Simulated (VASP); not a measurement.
Input of a VASP 6.6.1 run:

Contents of POSCAR:

```
CuF2
1.0
    3.4966360000     -0.0878460000      0.0973160000
   -0.1212960000      4.4181530000      0.1530290000
    0.7041020000      0.1394630000      4.6344690000
Cu F
2 4
Direct
    0.9835910000      0.9821340000      0.0128850000
    0.4072020000      0.5077030000      0.4672720000
    0.9363720000      0.3302680000      0.3355700000
    0.5863430000      0.7813680000      0.2170140000
    0.0020400000      0.7117550000      0.7152330000
    0.4560580000      0.1488270000      0.7832790000
```

The input INCAR.step1:

```
SYSTEM = CuF2
ALGO     = Normal         ! electronic algorithm
EDIFF    = 1E-5           ! SCF threshold, eV
ENCUT    = 520            ! plane-wave cutoff, eV
GGA      = PE             ! functional
ISIF     = 2              ! what is computed and relaxed
ISMEAR   = -1             ! smearing method
ISPIN    = 2              ! spin polarisation
LASPH    = .True.         ! aspherical terms in the spheres
LCHARG   = .False.        ! write CHGCAR
LMAXMIX  = 4              ! l up to which the mixer works
LORBIT   = 11             ! projections on sites
LREAL    = .False.        ! projectors in reciprocal space
LWAVE    = .True.         ! write WAVECAR
MAGMOM   = 0.79 0.79 0 0 0 0 ! initial moments
NBANDS   = 38             ! bands
NELM     = 150            ! most SCF steps
PREC     = Accurate       ! precision mode
SIGMA    = 0.0128         ! smearing width, eV
```

Contents of INCAR.step2:

```
SYSTEM = CuF2
AEXX     = 0.25           ! exact-exchange fraction
ALGO     = Normal         ! electronic algorithm
EDIFF    = 1E-7           ! SCF threshold, eV
ENCUT    = 520            ! plane-wave cutoff, eV
GGA      = PE             ! functional
HFRCUT   = -1           
ISIF     = 2              ! what is computed and relaxed
ISMEAR   = -1             ! smearing method
ISPIN    = 2              ! spin polarisation
ISTART   = 1            
LASPH    = .True.         ! aspherical terms in the spheres
LCHARG   = .False.        ! write CHGCAR
LHFCALC  = .True.         ! exact exchange
LMAXMIX  = 4              ! l up to which the mixer works
LORBIT   = 11             ! projections on sites
LREAL    = .False.        ! projectors in reciprocal space
LWAVE    = .False.        ! write WAVECAR
MAGMOM   = 0.79 0.79 0 0 0 0 ! initial moments
NBANDS   = 38             ! bands
NELM     = 150            ! most SCF steps
PREC     = Accurate       ! precision mode
PRECFOCK = Fast         
SIGMA    = 0.0128         ! smearing width, eV
```

The input KPOINTS:

```
k-points
0
Gamma
  3 2 2
  0 0 0
```

Potentials or basis: VASP PAW PBE potentials, release 64 (Cu, F).

Launch:

```console
$ cat potpaw_PBE.64/Cu/POTCAR potpaw_PBE.64/F/POTCAR > POTCAR
$ cp INCAR.step1 INCAR
$ mpirun -np 1 vasp_std > vasp.out
$ cp INCAR.step2 INCAR
$ mpirun -np 1 vasp_std > vasp.out
```

Task: Estimate the largest force.

Result: 6.269 eV/Å.

Task: Predict the band gap on the k mesh.

Result: 4.80 eV, indirect (least direct gap 4.96 eV).

Task: Estimate the pressure.

Result: 10.1 GPa.

Stress tensor (GPa, compression positive):
```
  6.74  10.21  -7.04
 10.21  13.16 -13.16
 -7.04 -13.16  10.49
```

Caveat: the k mesh is coarse (spacing up to 0.71 Å⁻¹), so the values aren't converged, least of all with exact exchange; the PAW data sets were made with another functional, which shifts forces and pressure a little; an odd mesh through Γ misses points on the zone boundary, where band edges often lie.

Timing: the PBE0 single point behind this (6 atoms in its input) took 12 min of wall time on one MPI rank of Intel Xeon 6975P-C (Granite Rapids). The host was shared with other jobs.
